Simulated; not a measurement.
Elements on the sites of an ideal fcc lattice, at a guessed lattice constant:

```yaml
crystal:
  lattice:
    - [-4.03715, 4.03715, -4.03715]
    - [4.03715, 4.03715, 4.03715]
    - [4.03715, -4.03715, -4.03715]
  atoms:
    - { symbol: Si, position: [0.25000, 0.00000, 0.75000] }
    - { symbol: Si, position: [0.00000, 0.25000, 0.75000] }
    - { symbol: Si, position: [0.50000, 0.00000, 0.50000] }
    - { symbol: Si, position: [0.75000, 0.75000, 0.50000] }
    - { symbol: Si, position: [0.25000, 0.50000, 0.25000] }
    - { symbol: Si, position: [0.00000, 0.75000, 0.25000] }
    - { symbol: Si, position: [0.75000, 0.25000, 0.00000] }
    - { symbol: Si, position: [0.50000, 0.50000, 0.00000] }
    - { symbol: Ti, position: [0.75000, 0.50000, 0.75000] }
    - { symbol: Ti, position: [0.25000, 0.25000, 0.50000] }
    - { symbol: Ti, position: [0.50000, 0.75000, 0.75000] }
    - { symbol: Ti, position: [0.00000, 0.50000, 0.50000] }
    - { symbol: Ti, position: [0.75000, 0.00000, 0.25000] }
    - { symbol: Ti, position: [0.50000, 0.25000, 0.25000] }
    - { symbol: Ti, position: [0.00000, 0.00000, 0.00000] }
    - { symbol: Ti, position: [0.25000, 0.75000, 0.00000] }
```

Cell and atoms were relaxed without symmetry on coarser meshes and computed once more. All numbers below come from DFT PBE, scalar-relativistic, plane waves, PAW.

Plane waves to 420 eV, a k mesh through Γ of 5×6×6 on the computed 16-atom cell and Gaussian smearing (0.10 eV); no spin polarisation.

The relaxation ran on 2×2×2 (shifted) and then 3×4×4 k points with a smearing of 0.1 eV, from sites shaken by 0.02 Å.

Question: What does the relaxation give?

Answer: A volume of 15.33 Å³/atom and no gap on the mesh. It lies 0.46 eV/atom below the elements' standard states (static lattices, no corrections for gases). The atoms leave their sites by 0.04 Å (root mean square) and 0.05 Å at most, and the cell stretches by up to 23.2 % at fixed volume, so the lattice hasn't survived.

```
CELL_PARAMETERS angstrom
-3.44022 4.85778 -4.85802
3.44053 3.66974 3.66974
3.44059 -3.66951 -3.67002
ATOMIC_POSITIONS crystal
Si 0.25021 0.99514 0.75531
Si 0.00022 0.25523 0.74523
Si 0.50015 0.00522 0.49517
Si 0.75025 0.74513 0.50539
Si 0.25020 0.49515 0.25532
Si 0.00024 0.75523 0.24524
Si 0.75025 0.24511 0.00537
Si 0.50014 0.50521 0.99516
Ti 0.75020 0.49725 0.75319
Ti 0.25021 0.24730 0.50315
Ti 0.50023 0.75309 0.74738
Ti 0.00020 0.50306 0.49739
Ti 0.75019 0.99725 0.25319
Ti 0.50023 0.25310 0.24738
Ti 0.00021 0.00306 0.99739
Ti 0.25021 0.74730 0.00315
```

The final mesh leaves forces up to 0.02 eV/Å and stresses up to 0.5 GPa: the relaxation ran on a coarser mesh, so the cell's shape, its bonds and its energy belong partly to that mesh.

Cost: 2 runs of about 11 core-minutes in all (earlier runs that led there not counted), on AMD EPYC 7R43 (Zen 3) (shared hosts).